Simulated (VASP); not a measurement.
# CoO: DFT+U run

CoO, R-3m (no. 166), 4 atoms in the cell. PBEsol, DFT+U; PAW potentials Co, O (PBE set).

U: 4 eV on Co d; Moments started: antiparallel; LDAUTYPE: 2.

## Input

INCAR:
```
SYSTEM = CoO
ALGO = Normal
AMIX = 0.2
AMIX_MAG = 0.8
BMIX = 1E-4
BMIX_MAG = 1E-4
EDIFF = 1E-6
ENCUT = 700
GGA = PS
ISIF = 2
ISMEAR = 0
ISPIN = 2
LASPH = .True.
LCHARG = .False.
LDAU = .True.
LDAUJ = 0 0
LDAUL = 2 -1
LDAUPRINT = 1
LDAUTYPE = 2
LDAUU = 4 0
LMAXMIX = 4
LORBIT = 11
LREAL = .False.
LWAVE = .False.
MAGMOM = 3 -3 0 0
NELM = 200
PREC = Accurate
SIGMA = 0.05
```

KPOINTS:
```
Automatic mesh
0
Gamma
  13 13 7
  0 0 0
```

POSCAR:
```
CoO
1.0
    1.5054695445      0.8691832468      2.4399269062
   -1.5054695445      0.8691832468      2.4399269062
   -1.5054695445     -4.3459162340      2.4399269062
Co O
2 2
Direct
    0.0000000000      0.0000000000      0.0000000000
    0.5000000000      0.0000000000      0.5000000000
    0.7500000000      0.5000000000      0.2500000000
    0.2500000000      0.5000000000      0.7500000000
```

Commands:
```
cat potpaw_PBE.64/Co/POTCAR potpaw_PBE.64/O/POTCAR > POTCAR
mpirun -np 4 vasp_std > vasp.out
```

## Result

- Gap (eV): 2.47
- Largest site moment (muB): 2.68

The moments started antiparallel.

Limits: The series keep one set of starting moments; the moments are antiparallel here, which needn't be the real order.

VASP 6.6.1 took 291 s on 4 cores (Intel Xeon 6975P-C (Granite Rapids)), a shared host.
